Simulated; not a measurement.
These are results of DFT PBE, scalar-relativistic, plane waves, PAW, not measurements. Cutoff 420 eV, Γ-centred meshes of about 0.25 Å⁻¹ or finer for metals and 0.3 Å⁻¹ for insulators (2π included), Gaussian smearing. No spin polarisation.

This relaxed Lu3Si2N3 cell comes from a structure search over trial cells.

```cif
data_structure
_symmetry_space_group_name_H-M 'P 1'
_symmetry_Int_Tables_number 1
_cell_length_a 9.5480
_cell_length_b 9.5480
_cell_length_c 9.5480
_cell_angle_alpha 159.286
_cell_angle_beta 159.286
_cell_angle_gamma 29.458
_cell_volume 108.84
loop_
_atom_site_label
_atom_site_type_symbol
_atom_site_fract_x
_atom_site_fract_y
_atom_site_fract_z
_atom_site_occupancy
Lu1 Lu 0.00000 0.00000 0.00000 1
Lu2 Lu 0.37579 0.37579 0.00000 1
Lu3 Lu 0.62421 0.62421 0.00000 1
Si1 Si 0.22702 0.22702 0.00000 1
Si2 Si 0.77298 0.77298 0.00000 1
N1 N 0.12825 0.12825 0.00000 1
N2 N 0.87175 0.87175 0.00000 1
N3 N 0.50000 0.50000 0.00000 1
```

Problem. Is it a true minimum?

Solution. As far as tested, yes. The phonons at Γ show no imaginary mode. (Phonon run: 12×12×12 k mesh, Gaussian smearing of 0.10 eV.) After random moves of the atoms it relaxes back. Other q points weren't tested. The optical modes at Γ run from 90 to 657 cm⁻¹. Lu on a site of symmetry 4/mmm has 6 N at 2.37–2.43 Å; Lu on a site of symmetry 4mm is surrounded by 5 N at 2.29–2.43 Å, 1 Si at 2.75 Å and 4 Si at 3.08 Å; Si is surrounded by 1 N at 1.82 Å, 4 Si at 2.57 Å, 1 Lu at 2.75 Å and 4 Lu at 3.08 Å; N on a site of symmetry 4mm is surrounded by 1 Si at 1.82 Å and 5 Lu at 2.37–2.43 Å; 1 more site not described.

Phonons of metals hang on the k mesh and the smearing.

Wall time of the runs, where recorded: PBE cell relaxation (8 atoms), 3.1 min on one thread; PBE phonon run, 21 min on 3 threads. They ran on Intel Xeon 6975P-C (Granite Rapids). Launch command of the longer: `dft run input.yaml --threads 3 --pin off --max-ram 7680MiB --backend cpu --events-out ev --progress --plain --runs-dir out`. The times give a sense of scale, and aren't a controlled comparison. The hosts were shared, so the times are rough. The program was a development build.
